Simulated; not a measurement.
An input and the part of its output that reports the observables at the nuclei.

The cell is a diffraction structure from the COD, relaxed with PBE at fixed cell and then changed (volume scaled by 0.98, ions relaxed).

```yaml
crystal:
  lattice:
    - [5.5394700132, 0.0, 0.0]
    - [0.0, 4.8657224993, 0.0]
    - [-2.8706520492, 0.0, 4.838960594]
  atoms:
    - { symbol: W, position: [0.2304166798, 0.9933542117, 0.0144177777], spin: 2.0 }
    - { symbol: W, position: [0.7695833202, 0.4933542117, 0.4855822223], spin: 2.0 }
    - { symbol: W, position: [0.7695833202, 0.0066457883, 0.9855822223], spin: 2.0 }
    - { symbol: W, position: [0.2304166798, 0.5066457883, 0.5144177777], spin: 2.0 }
    - { symbol: O, position: [0.1134801971, 0.2199921286, 0.2350891361] }
    - { symbol: O, position: [0.8865198029, 0.7199921286, 0.2649108639] }
    - { symbol: O, position: [0.8865198029, 0.7800078714, 0.7649108639] }
    - { symbol: O, position: [0.1134801971, 0.2800078714, 0.7350891361] }
    - { symbol: O, position: [0.39062719, 0.6983192209, 0.2974874179] }
    - { symbol: O, position: [0.60937281, 0.1983192209, 0.2025125821] }
    - { symbol: O, position: [0.60937281, 0.3016807791, 0.7025125821] }
    - { symbol: O, position: [0.39062719, 0.8016807791, 0.7974874179] }
magnetization:
  spin_polarized: true
kpoints:
  mp_grid: { grid: [8, 8, 8] }
scf:
  occupations: { method: fermi_dirac, width: 0.05 }
hamiltonian:
  xc: pbe
  pseudopotentials: { kind: paw }
output:
  forces: true
  stress: true
  populations: true
  efg: { quadrupole_moments_barn: { O: -0.02558 }, contact_densities: true }
relax:
  f_tol: 0.02
  max_steps: 60
```

```sh
dft run input.yaml --threads 4 --pin off --max-ram 8192MiB --backend cpu --events-out ev --progress --plain --runs-dir out
```

The run relaxes the ions first, and the block belongs to the relaxed positions.

Of the output, the block on the nuclei alone is shown; the set-up, the SCF iterations, energies, forces and stress are cut. One atom of each set with nearly equal values is shown.

```
--- PAW observables at the nuclei: V_zz in 10²¹ V/m², potentials from the cell's mean, atoms counted from 1 ---
  atom   1  W  V_zz =    +7.127388   η = 0.9418   by run symmetry: allowed
            electrostatic potential = -14809.334913 V   contact ρ = 8822006.987976 e/Å³   contact ρ_s (e/Å³): all electrons -0.000004, valence +0.000001
  atom   5  O  V_zz =    +3.137820   η = 0.5708   by run symmetry: allowed   C_q = -1.9408 MHz
            electrostatic potential = -630.218781 V   contact ρ = 2156.497044 e/Å³   contact ρ_s (e/Å³): all electrons -0.000000, valence -0.000000
  atom   9  O  V_zz =    -2.618725   η = 0.6995   by run symmetry: allowed   C_q = +1.6197 MHz
            electrostatic potential = -630.532031 V   contact ρ = 2156.227187 e/Å³   contact ρ_s (e/Å³): all electrons -0.000000, valence -0.000000
```

The relaxation (3 steps) took 2.7 min of wall time (10 min of CPU time) and 2.6 GiB at its peak, on 4 threads of Intel Xeon Platinum 8259CL CPU @ 2.50GHz (Skylake/Cascade Lake) (x86_64; 16 cores open to the job, memory cap 8.0 GiB, no GPU), a shared host with a load of 0.5 a core.

With no gap above 0.1 eV, as in a metal, the gradients converge slowly in k; expect changes of a tenth or more on a denser mesh. Without spin–orbit coupling the gradients at and beside W can be off by some per cent, at some sites by more. At this changed cell the PBE pressure is 13 GPa. The start moments die out, and the run ends without spin.
